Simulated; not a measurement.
Computed with DFT PBE, scalar-relativistic, plane waves, PAW. Settings: cutoff 420 eV, Γ-centred meshes spaced at most about 0.3 Å⁻¹, and about 0.25 Å⁻¹ or finer for metals (2π included), Gaussian smearing. No spin polarisation.

These are static total energies at zero pressure.

**Question.** Order these relaxed structures of MgCdS4 by energy, lowest first, with the energy over the lowest of them.
A.

Space group P4/mmm (No. 123). a = 4.650 Å, b = 4.650 Å, c = 9.578 Å, α = 90.00°, β = 90.00°, γ = 90.00°
| atom | site | symmetry | x | y | z |
| --- | --- | --- | --- | --- | --- |
| Mg | 1d | 4/mmm | 0.5000 | 0.5000 | 0.5000 |
| Cd | 1a | 4/mmm | 0.0000 | 0.0000 | 0.0000 |
| S | 2f | mmm. | 0.5000 | 0.0000 | 0.0000 |
| S | 2g | 4mm | 0.0000 | 0.0000 | 0.3898 |

B.

Space group P-6m2 (No. 187). a = 6.833 Å, b = 6.833 Å, c = 3.188 Å, α = 90.00°, β = 90.00°, γ = 120.00°
| atom | site | symmetry | x | y | z |
| --- | --- | --- | --- | --- | --- |
| Mg | 1a | -6m2 | 0.0000 | 0.0000 | 0.0000 |
| Cd | 1e | -6m2 | 0.6667 | 0.3333 | 0.0000 |
| S | 1c | -6m2 | 0.3333 | 0.6667 | 0.0000 |
| S | 3k | mm2 | 0.6557 | 0.8278 | 0.5000 |

C.

Space group P6/mmm (No. 191). a = 5.574 Å, b = 5.574 Å, c = 5.402 Å, α = 90.00°, β = 90.00°, γ = 120.00°
```json
{"atom": "Mg", "site": "1a", "symmetry": "6/mmm", "x": "0.0000", "y": "0.0000", "z": "0.0000"}
{"atom": "Cd", "site": "1b", "symmetry": "6/mmm", "x": "0.0000", "y": "0.0000", "z": "0.5000"}
{"atom": "S", "site": "4h", "symmetry": "3m.", "x": "0.3333", "y": "0.6667", "z": "0.6815"}
```

D.

Space group P-6m2 (No. 187). a = 4.477 Å, b = 4.477 Å, c = 9.802 Å, α = 90.00°, β = 90.00°, γ = 120.00°
| atom | site | symmetry | x | y | z |
| --- | --- | --- | --- | --- | --- |
| Mg | 1a | -6m2 | 0.0000 | 0.0000 | 0.0000 |
| Cd | 1d | -6m2 | 0.3333 | 0.6667 | 0.5000 |
| S | 2h | 3m. | 0.3333 | 0.6667 | 0.8942 |
| S | 1e | -6m2 | 0.6667 | 0.3333 | 0.0000 |
| S | 1f | -6m2 | 0.6667 | 0.3333 | 0.5000 |

E.

Space group P4/mmm (No. 123). a = 4.061 Å, b = 4.061 Å, c = 7.384 Å, α = 90.00°, β = 90.00°, γ = 90.00°
```
atom  site  symmetry       x       y       z
  Mg    1d     4/mmm  0.5000  0.5000  0.5000
  Cd    1a     4/mmm  0.0000  0.0000  0.0000
   S    4i      2mm. 0.5000  0.0000  0.7412
```

**Answer.** E (0 meV/atom), D (105 meV/atom), C (319 meV/atom), B (344 meV/atom), A (742 meV/atom). Counting S atoms around Cd and Mg (those within 1.25 times the shortest such distance or 1.15 times the sum of covalent radii, 1.27 where that leaves under three; the shortest distance is added where it exceeds 1.18 times the sum of covalent radii): E has Mg 8, Cd 8; D has Mg 9, Cd 3; C has Mg 12 from 3.6 Å, Cd 12 from 3.4 Å; B has Mg 6, Cd 15 from 3.8 Å; A has Mg 8 from 3.5 Å, Cd 4. D holds S–S pairs (shortest 2.07 Å); C holds S–S pairs (shortest 1.96 Å); A holds S–S pairs (shortest 2.11 Å) (bonds between like non-metal atoms; other contacts aren't counted). All come from invented guesses.

For metals, differences of a few meV/atom aren't resolved. Weakly bound directions are ill-defined at this level, which has no dispersion term (P-6m2 at 28.4 Å³/atom, P4/mmm at 34.5 Å³/atom), and this can change margins and order among such cells. Cells relaxed within their symmetry can be saddle points. Some candidate types were left out of the draw beforehand, so a known form may be missing.
